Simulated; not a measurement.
Trial structures of ScTeAs3: starts and ends

The calculation used DFT PBE, scalar-relativistic, plane waves, PAW. All cells share a 420 eV cutoff and Γ-centred k meshes spaced at most about 0.3 Å⁻¹ (about 0.25 or finer for metals, 2π included). No spin polarisation in the final relaxations.

Each guess was relaxed in cell and atoms at zero pressure, within the symmetry of its start. These are static total energies at zero pressure. Coordination counts As or Te atoms around Sc (for each partner element, those within 1.25 times its shortest distance or 1.15 times the sum of covalent radii, where it is the nearest in units of that sum or under 1.3; the shortest distance is added where it exceeds 1.18 times the sum of covalent radii).

```tsv
guess	made from	start group	V start (Å³/atom)	end group	V end (Å³/atom)	coordination at the end	gap on mesh (eV)	E over the lowest end (meV/atom)
1	Sc3TlB type	Pm-3m	24.1	Pm-3m (cubic perovskite)	26.9	Sc 6	0	490
2	YAlO3 type	P6_3/mmc	23.1	P6_3/mmc	24.0	Sc 8	0	56
3	RbBiO3 type	Pm-3m	20.2	?	?	?	?	?
4	random cell	P6/mmm	28.2	P6/mmm	31.6	Sc 2	0	766
5	Mg3BiSb type	P3m1	30.8	P3m1	24.6	Sc 7	0	0
```

Guess 3 as it starts:

```cif
data_structure
_symmetry_space_group_name_H-M 'Pm-3m'
_symmetry_Int_Tables_number 221
_cell_length_a 4.6553
_cell_length_b 4.6553
_cell_length_c 4.6553
_cell_angle_alpha 90.000
_cell_angle_beta 90.000
_cell_angle_gamma 90.000
_cell_volume 100.89
loop_
_atom_site_label
_atom_site_type_symbol
_atom_site_symmetry_multiplicity
_atom_site_Wyckoff_symbol
_atom_site_fract_x
_atom_site_fract_y
_atom_site_fract_z
_atom_site_occupancy
Sc1 Sc 1 a 0.00000 0.00000 0.00000 1
Te1 Te 1 b 0.50000 0.50000 0.50000 1
As1 As 3 c 0.50000 0.50000 0.00000 1
```

Q: Fill in the missing row: what does this guess relax into, and where does it rank?

A: It ends in the cubic perovskite type, space group Pm-3m (No. 221), with a = 5.213 Å, 28.3 Å³/atom and no gap. It lies 0.87 eV/atom over the lowest end, above guess 4 and so the highest of the set. Counting As or Te atoms around Sc, this end has Sc 12 from 3.7 Å and the lowest (guess 5) has Sc 7.

```
Sc Te As
1.0
     5.21344    0.00000    0.00000
     0.00000    5.21344    0.00000
     0.00000    0.00000    5.21344
Sc Te As
1 1 3
Direct
  0.00000 0.00000 0.00000
  0.50000 0.50000 0.50000
  0.50000 0.50000 0.00000
  0.50000 0.00000 0.50000
  0.00000 0.50000 0.50000
```

Energies over the elements count from the elements' standard structures at the same level, with no fitted energy shifts.

Q: Is the lowest end bound against the elements?

A: Yes: its formation energy is −0.18 eV/atom. Whether it is stable depends on the other phases of the system, which aren't compared here.

Weakly bound directions are ill-defined at this level, which has no dispersion term (P3m1), and this can change margins and order among such cells. Spin–orbit coupling, which can matter for Te, is left out. A magnetic state wasn't ruled out in cells without spin, among them P6_3/mmc. The reference forms of As and Te are held partly by dispersion forces, which this level lacks. Cells relaxed within their symmetry can be saddle points. A lower structure may well exist outside this small set. Some candidate types were left out of the draw beforehand, so a known form may be missing.

Time and hardware: 5 of the runs behind this (PBE cell relaxation; inputs of 5 to 10 atoms) took 87 s to 8.7 min of wall time each (median 2.3 min), on one thread of Intel Xeon at 2.5 GHz (Skylake/Cascade Lake). Launch command: `dft run input.yaml --threads 1 --pin off --max-ram 2560MiB --backend cpu --events-out ev --progress --plain --runs-dir out`. The hosts were shared, and the program was a development build.
